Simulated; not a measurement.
Input

```yaml
crystal:
  lattice:
    - [5.9045867483, 0.0, 0.0]
    - [0.0, 5.9045867483, 0.0]
    - [0.0, 0.0, 6.9951377711]
  atoms:
    - { symbol: Ge, position: [0.0897519892, 0.0897519892, 0.0] }
    - { symbol: Ge, position: [0.4102480108, 0.5897519892, 0.75] }
    - { symbol: Ge, position: [0.9102480108, 0.9102480108, 0.5] }
    - { symbol: Ge, position: [0.5897519892, 0.4102480108, 0.25] }
    - { symbol: Ge, position: [0.1723562989, 0.3707602286, 0.2596552106] }
    - { symbol: Ge, position: [0.1292397714, 0.6723562989, 0.0096552106] }
    - { symbol: Ge, position: [0.8276437011, 0.6292397714, 0.7596552106] }
    - { symbol: Ge, position: [0.8707602286, 0.3276437011, 0.5096552106] }
    - { symbol: Ge, position: [0.6723562989, 0.1292397714, 0.9903447894] }
    - { symbol: Ge, position: [0.6292397714, 0.8276437011, 0.2403447894] }
    - { symbol: Ge, position: [0.3276437011, 0.8707602286, 0.4903447894] }
    - { symbol: Ge, position: [0.3707602286, 0.1723562989, 0.7403447894] }
hamiltonian:
  xc: pbesol
  pseudopotentials:
    kind: paw
    paw:
      Ge: "pseudopotentials/Ge.paw"
basis:
  ecutwfc: 420
  fft_grid_basis: typed
kpoints:
  mp_grid: { grid: [5, 5, 5], shift: [0, 0, 0] }
magnetization:
  spin_polarized: false
scf:
  occupations: { method: fermi_dirac, width: 0.05 }
```

Terminal output

```
Warning: the record states the generating functional pbe (its physics header spells it `PBE`), which answers neither for hamiltonian.xc's functional nor for the pbesol family's — results may be inconsistent (PPs are generated against a specific XC)
Engine: dft, x86_64-unknown-linux-gnu
Pseudopotentials: kind: paw
Pseudopotential: Ge, paw, valence charge 14, recommended cutoff 420 eV (normal) 
Functional definition: PBEsol
  exchange = pbesol_x
  correlation = pbesol_c
Crystal: 12 atoms, lattice volume = 243.879 Å³
Basis set: ecut = 420 eV, 4739 PW (Γ)
Bands: 96, of which v1, the nominal top of the filled ones, is band 84 counted from 1 (83 counted from 0)
Symmetry: 8 space group operations
Space group: P43212 (ITA 96), of the structure as read, at distance tolerance 6.2e-5 Å
k-points: 18 of 125 (time reversal used)
Non-local potential: Ge, projectors of the file, l = 0: 2, l = 1: 2, l = 2: 3, l = 3: 1
PAW form: soft (Blöchl's): semilocal exchange-correlation on the pseudo side does not see the compensation charge
PAW frozen core: Ge, regenerated for the run's functional, and the local potential with it (the file was generated under x = pbe(κ = 0.804, μ = 0.2195149727645171), c = pbe(β = 0.06672455060314922))
PAW one-centre angular grid: Ge, 590 points (default); XC on 64 Gauss nodes
Initial density: superposition of atomic densities (neutral atoms: chi_scale 0, normalization atom), corrected by the library's trained network
Initial wavefunctions: pseudopotential atomic-orbital guess
Functional: x = pbesol(κ = 0.804, μ = 0.12345679012345678), c = pbesol(β = 0.046)
SCF iter   1: F=—  HF=-51040.610843 eV  |F-HF|=—  |Δ(HF+E_count)|=         —  Δρ=1.88e-3  dr2=6.77e-3  ethr=1.77e-3  ⟨swp⟩=6.0  Hψ=6088  notcnv=0  defer=1
SCF iter   2: F=—  HF=-51040.601268 eV  |F-HF|=—  |Δ(HF+E_count)|=   9.58e-3  Δρ=1.02e-3  dr2=1.84e-3  ethr=4.03e-6  ⟨swp⟩=2.0  Hψ=3527  notcnv=0  defer=8
SCF iter   3: F=—  HF=-51040.601179 eV  |F-HF|=—  |Δ(HF+E_count)|=   8.84e-5  Δρ=2.46e-4  dr2=9.46e-5  ethr=1.09e-6  ⟨swp⟩=2.0  Hψ=3181  notcnv=0  defer=8
SCF iter   4: F=—  HF=-51040.601239 eV  |F-HF|=—  |Δ(HF+E_count)|=   5.91e-5  Δρ=2.11e-4  dr2=5.55e-5  ethr=5.63e-8  ⟨swp⟩=2.0  Hψ=3181  notcnv=0  defer=8
SCF iter   5: F=—  HF=-51040.601155 eV  |F-HF|=—  |Δ(HF+E_count)|=   8.31e-5  Δρ=2.19e-5  dr2=9.28e-7  ethr=3.30e-8  ⟨swp⟩=2.0  Hψ=3181  notcnv=0  defer=8
SCF iter   6: F=—  HF=-51040.601155 eV  |F-HF|=—  |Δ(HF+E_count)|=   8.51e-9  Δρ=1.38e-5  dr2=3.09e-7  ethr=5.53e-10  ⟨swp⟩=2.0  Hψ=3185  notcnv=0  defer=8
SCF iter   7: F=-51040.601155 eV  HF=-51040.601155 eV  |F-HF|=5.82e-8  |Δ(HF+E_count)|=   3.26e-7  Δρ=4.35e-6  dr2=2.80e-8  ethr=5.95e-11  ⟨swp⟩=1.0  Hψ=4981  notcnv=0
SCF 1 converged in 7 iterations: F = -51040.601155 eV  dr2 = 2.80e-8
SCF converged after 7 iterations
Free energy (F): -51040.601155 eV
Harris-Foulkes:  -51040.601155 eV  (|F-HF|=5.82e-8)
Internal energy: -51040.600945 eV  (E = F + TS)
E sigma→0 (E₀):  -51040.601050 eV
Entropy (-TS):   -0.000210 eV (-0.017 meV/atom)
Fermi energy:    9.546953 eV
--- Per-component energies (eV) ---
  E_band       = -1583.846386
  E_kinetic    = 1336.499577
  E_local      = -27647.498711  (includes V_loc(G=0)·N_el)
  E_nonlocal   = 5032.961994
  E_hartree    = 12107.365287
  E_xc         = -900.771599
  E_vxc        = -778.033562  (∫ρ·V_xc dr)
  E_paw        = -23740.258810  (= ΣΔE_a)
  E_vpaw       = -3742.485207  (= ΣTr[D̂ρ^β])
  E_aug_tail   = 0.003685  (compensation charges beyond the density's cutoff)
  E_ewald      = -17239.917603
  E_core_change = 11.015235  (= ΣΔE_core)
  E_smearing   = -0.000210  (= −TS)
  E_closure    = 0.000000  (closes the sum)
  Σ components = -51040.601155   (vs F -51040.601155, Δ=0.00e0)
```

Command:

```sh
dft run input.yaml --threads 4 --pin off --max-ram 8192MiB --backend cpu --events-out ev --progress --plain --runs-dir out
```

On 4 threads of Intel(R) Xeon(R) Platinum 8375C CPU @ 2.90GHz (Ice Lake) (shared host) this took about 7.3 s of wall time and 25 s of CPU time, with 0.9 GiB at the peak.
